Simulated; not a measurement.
The calculation used DFT PBE, scalar-relativistic, plane waves, PAW. All cells share a 420 eV cutoff and Γ-centred k meshes spaced about 0.3 Å⁻¹ or finer (0.25 for metals, 2π included). No spin polarisation.

All energies are static (0 K, no zero-point motion).

Compare these two cells of SiGe5, each relaxed at this level.

A. Space group P3m1 (No. 156), trigonal, a = 4.035 Å, c = 9.880 Å. Si is surrounded by 4 Ge at 2.43–2.46 Å; around Ge on its first site lie 4 Ge at 2.48–2.49 Å; around Ge on its second site lie 4 Ge at 2.48–2.49 Å; around Ge on its third site lie 1 Si at 2.43 Å and 3 Ge at 2.48 Å; around Ge on its fourth site lie 4 Ge at 2.48–2.50 Å; 1 more site not described.

B. Space group Imm2 (No. 44), orthorhombic, a = 4.033 Å, b = 12.097 Å, c = 5.705 Å. Around Si lie 4 Ge at 2.43–2.44 Å; Ge on a site of symmetry m is surrounded by 4 Ge at 2.48–2.49 Å; around Ge on a second site of symmetry m lie 1 Si at 2.43 Å and 3 Ge at 2.48–2.49 Å; around Ge on a site of symmetry mm2 lie 2 Si at 2.44 Å and 2 Ge at 2.49 Å.

Question: Which arrangement of the elements on these sites is preferred, and by what margin?

Answer: They are level within the accuracy (2 meV/atom apart, with B the lower in these runs). The two share one framework of sites and differ in which element sits where. A has Si and Ge ordered on diamond sites, space group P3m1 (No. 156), 23.2 Å³/atom and a gap of 0.05 eV on its mesh; B has Si and Ge ordered on diamond sites, space group Imm2 (No. 44), 23.2 Å³/atom and a gap of 0.13 eV. Counting Ge atoms around Si (those within 1.25 times the shortest such distance or 1.15 times the sum of covalent radii, 1.27 where that leaves under three), A and B both have Si 4. Both come from trial cells of a structure search.

Kohn–Sham gaps at this level usually fall short of measured ones. Small gaps are read on the mesh alone, and bands can cross between its points. With atoms moved at random, B came back. A had no clear such test and can be a saddle point.

Of two of the runs behind this (PBE cell relaxation; inputs of 6 atoms), the shorter took 3.2 min of wall time and the longer 18 min, on one thread of Arm Neoverse V2. Launch command: `dft run input.yaml --threads 1 --pin off --max-ram 2560MiB --backend cpu --events-out ev --progress --plain --runs-dir out`. The hosts were shared, so the times are rough. The program was a development build.
